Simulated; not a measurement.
**Sn2S3 at a changed volume — ³³S nuclear quadrupole resonance**

Cell: an entry of the Crystallography Open Database (COD), relaxed with PBE at fixed cell and then changed (volume scaled by 0.98, ions relaxed).

```
CELL_PARAMETERS angstrom
8.80451 0.00000 0.00000
0.00000 3.72185 0.00000
0.00000 0.00000 13.92590
ATOMIC_POSITIONS crystal
Sn 0.16697 0.25000 0.94713
Sn 0.83303 0.75000 0.05287
Sn 0.66697 0.25000 0.55287
Sn 0.33303 0.75000 0.44713
Sn 0.49370 0.75000 0.82933
Sn 0.50630 0.25000 0.17067
Sn 0.99370 0.75000 0.67067
Sn 0.00630 0.25000 0.32933
S 0.28994 0.25000 0.78408
S 0.71006 0.75000 0.21592
S 0.78994 0.25000 0.71592
S 0.21006 0.75000 0.28408
S 0.97969 0.75000 0.89113
S 0.02031 0.25000 0.10887
S 0.47969 0.75000 0.60887
S 0.52031 0.25000 0.39113
S 0.34418 0.75000 0.00611
S 0.65582 0.25000 0.99389
S 0.84418 0.75000 0.49389
S 0.15582 0.25000 0.50611
```

Atoms are numbered from 1 in the order listed; like atoms form one site, named after its first atom.

The numbers come from a DFT calculation (PBE, plane waves and PAW, scalar-relativistic, 420 eV cutoff, Γ-centred 4×9×3 k-points, Fermi–Dirac smearing 0.02 eV).

³³S: I = 3/2, Q = -69.40 mb (year-2017 value). Static lattice, zero field.

Problem. Predict the zero-field ³³S lines of each site.

Solution. For I = 3/2 there is one line, ν = (|C_Q|/2)(1 + η²/3)^½.

| site | atoms | V_zz (10²¹ V/m²) | C_Q (MHz) | η | line frequencies (MHz) |
| --- | --- | --- | --- | --- | --- |
| S9 | 9, 10, 11, 12 | 5.17 | -8.67 | 0.07 | 4.34 |
| S13 | 13, 14, 15, 16 | -3.42 | 5.73 | 0.31 | 2.91 |
| S17 | 17, 18, 19, 20 | -5.65 | 9.49 | 0.84 | 5.27 |

Without spin–orbit coupling (the program notes it for Sn) the gradients can shift by some per cent, and by up to a factor of two, as the program warns. With a gap of 0.5 eV on this mesh, the gradients can still move by some per cent as the k-mesh gets denser.

Timing: the run behind this (20 atoms in its input) needed 1.7 min of wall time on 4 threads of Arm Neoverse V1, with a peak memory of 2.2 GiB. Command: `dft run input.yaml --threads 4 --pin off --max-ram 8192MiB --backend cpu --events-out ev --progress --plain --runs-dir out`. The host was shared, and the program was a development build.
